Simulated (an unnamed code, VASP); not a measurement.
**One calculation of Cr, two programs**

```
Cr
1.0
    -1.41496    1.41496    1.41496
     1.41496   -1.41496    1.41496
     1.41496    1.41496   -1.41496
Cr
1
Cartesian
  0.0000 0.0000 0.0000
```

Alike in both runs: task single point; functional r2SCAN; k mesh 25 × 25 × 25; occupations fermi-dirac, width 0.1 eV; no spin polarisation.

```csv
,VASP,unnamed code
version,VASP 6.6.1,unnamed code
potentials or method,"VASP PAW PBE potentials, release 64 (Cr_pv)","plane waves (500 eV) with PAW, scalar-relativistic"
plane-wave cutoff (eV),520,500
valence electrons in the cell,12,14
```

VASP gave:

```
pressure (GPa) : 0.6
```

Task: Which values does the unnamed code return?

Result: Pressure (GPa): -0.1.

The two sets of potentials don't hold the same shells in valence.

Caveats: the PAW data sets were made with another functional, which shifts forces and pressure a little (VASP); the run has no spin polarisation. Spin polarisation is off, so any magnetic state and its effect on volume and gap are missing.

Time and hardware:

- unnamed code: 5.2 s of wall time on 2 threads of an Arm Neoverse V1, started by `dft run input.yaml --threads 2 --pin off --max-ram 5120MiB --backend cpu --events-out ev --progress --plain --runs-dir out`.

Each run was timed once on a shared host, so it is rough. A time includes anything else that the run computed. The unnamed code was a development build. These times show the scale of the cost.
